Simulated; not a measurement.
Computed with DFT PBE, scalar-relativistic, plane waves, PAW. Cutoff 420 eV, Γ-centred meshes of about 0.25 Å⁻¹ or finer for metals and 0.3 Å⁻¹ for insulators (2π included), Gaussian smearing. No spin polarisation.

All energies are static (0 K, no zero-point motion).

Two forms of Ag3Sb2 were relaxed alike.

A.

```yaml
crystal:
  lattice:
    - [6.44990, 0.00000, 0.00000]
    - [0.00000, 7.31793, 0.00000]
    - [0.00000, 0.00000, 4.95216]
  atoms:
    - { symbol: Ag, position: [0.57526, 0.31667, 0.00000] }
    - { symbol: Ag, position: [0.42474, 0.68333, 0.00000] }
    - { symbol: Ag, position: [0.92474, 0.81667, 0.50000] }
    - { symbol: Ag, position: [0.07526, 0.18333, 0.50000] }
    - { symbol: Ag, position: [0.00000, 0.50000, 0.00000] }
    - { symbol: Ag, position: [0.50000, 0.00000, 0.50000] }
    - { symbol: Sb, position: [0.24179, 0.03316, 0.00000] }
    - { symbol: Sb, position: [0.75821, 0.96684, 0.00000] }
    - { symbol: Sb, position: [0.25821, 0.53316, 0.50000] }
    - { symbol: Sb, position: [0.74179, 0.46684, 0.50000] }
```

B.

```yaml
crystal:
  lattice:
    - [-2.40259, 2.40866, 6.05740]
    - [2.40259, -2.40866, 6.05740]
    - [2.40259, 2.40866, -6.05740]
  atoms:
    - { symbol: Ag, position: [0.50000, 0.50000, 0.00000] }
    - { symbol: Ag, position: [0.24203, 0.24203, 0.00000] }
    - { symbol: Ag, position: [0.75797, 0.75797, 0.00000] }
    - { symbol: Sb, position: [0.12461, 0.62461, 0.50000] }
    - { symbol: Sb, position: [0.87539, 0.37539, 0.50000] }
```

Question: Which form is favoured at zero pressure, and by what margin per atom?

Answer: B is lower, by 22 meV/atom. A has space group Pnnm (No. 58), 23.4 Å³/atom and no gap on its mesh; B has space group Immm (No. 71), 28.0 Å³/atom and no gap. Counting Sb atoms around Ag (those within 1.25 times the shortest such distance or 1.15 times the sum of covalent radii), A and B both have Ag 4. B holds Sb–Sb pairs (shortest 3.02 Å); in A the shortest Sb–Sb distance is 3.16 Å, near bonding range too. The lower one is the more open, so pressure narrows the difference. Even the lower one lies +0.15 eV/atom against the reference forms of the elements (uncorrected), so neither is stable at this level. Both come from trial cells of a structure search, whose lowest cell (C2/m, 24.0 Å³/atom) lies 61 meV/atom below the lower of the two.

For metals, differences of a few meV/atom aren't resolved. Spin–orbit coupling, which can matter for Sb, is left out. Cells relaxed within their symmetry can be saddle points. Some types were kept out of the candidates beforehand, so the set may lack a known form.

Run times: 3 of the runs behind this (PBE cell relaxation; inputs of 5 to 10 atoms) took 8.2 to 18 min of wall time each, on 1 to 4 threads of Arm Neoverse N1. Launch command of the longest: `dft run input.yaml --threads 4 --pin off --max-ram 10240MiB --backend cpu --events-out ev --progress --plain --runs-dir out`. The hosts were shared, and the program was a development build.
